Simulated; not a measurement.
**CuS: reading a single point**

```
CELL_PARAMETERS angstrom
1.90994 3.30812 0.00000
-1.90994 3.30812 6.25609
3.81988 0.00000 6.25609
ATOMIC_POSITIONS crystal
Cu 0.00000 0.66670 0.33330
Cu 0.50000 0.16670 0.83330
Cu 0.24995 0.08335 0.41665
Cu 0.74995 0.58335 0.91665
S 0.31260 0.35410 0.02070
S 0.81260 0.85410 0.52070
S 0.06255 0.27075 0.60405
S 0.56255 0.77075 0.10405
```

Method: r2SCAN, collinear spin; PAW, plane waves to 500 eV, 5×5×5 Γ-centred mesh, fermi-dirac occupations (width 0.1 eV), atoms fixed.

The state carries no moments; the state need not be the lowest.

**Question.** What do density and ELF say about some of the short contacts?

**Answer.** Cu–S at 2.34 Å: least valence density 0.48 e/Å³ and ELF 0.26 there. Both are smooth PAW fields, read partly inside the augmentation spheres.

**Question.** Is the cell too large or too small?

**Answer.** The pressure is -8.7 GPa (compression positive), so with the atoms held at these fractions the cell would first shrink. The principal stresses -9.2, -9.0, -7.9 GPa differ, so its shape would change too.

**Question.** What is the formation energy?

**Answer.** -0.18 eV an atom against the elements' usual phases (free molecules for gases, crystals otherwise, with no correction for O₂ or N₂), so it is bound against them; other compounds may still compete. Relaxing would lower it.

**Question.** Where is the largest force?

**Answer.** The largest is on S5 (and as large on other atoms): 0.07 eV/Å, components (0.00, 0.00, -0.07). It makes 110° with the line to a nearest neighbour, Cu4 at 2.34 Å.

**Question.** Metal or insulator?

**Answer.** It is a metal, with about 8.9 states/eV a cell as the mean within 0.25 eV of the Fermi level, mostly S p (57 %) and Cu d (40 %).

Origin: a known structure type with other elements, at an estimated volume, so it need not be a known compound. Caveats: the input typed no starting moments; the k mesh is coarse if the cell is a metal.

Cost: the run behind this (8 atoms in its input) took 5.2 min of wall time on one thread (processor not recorded). The program was a development build.
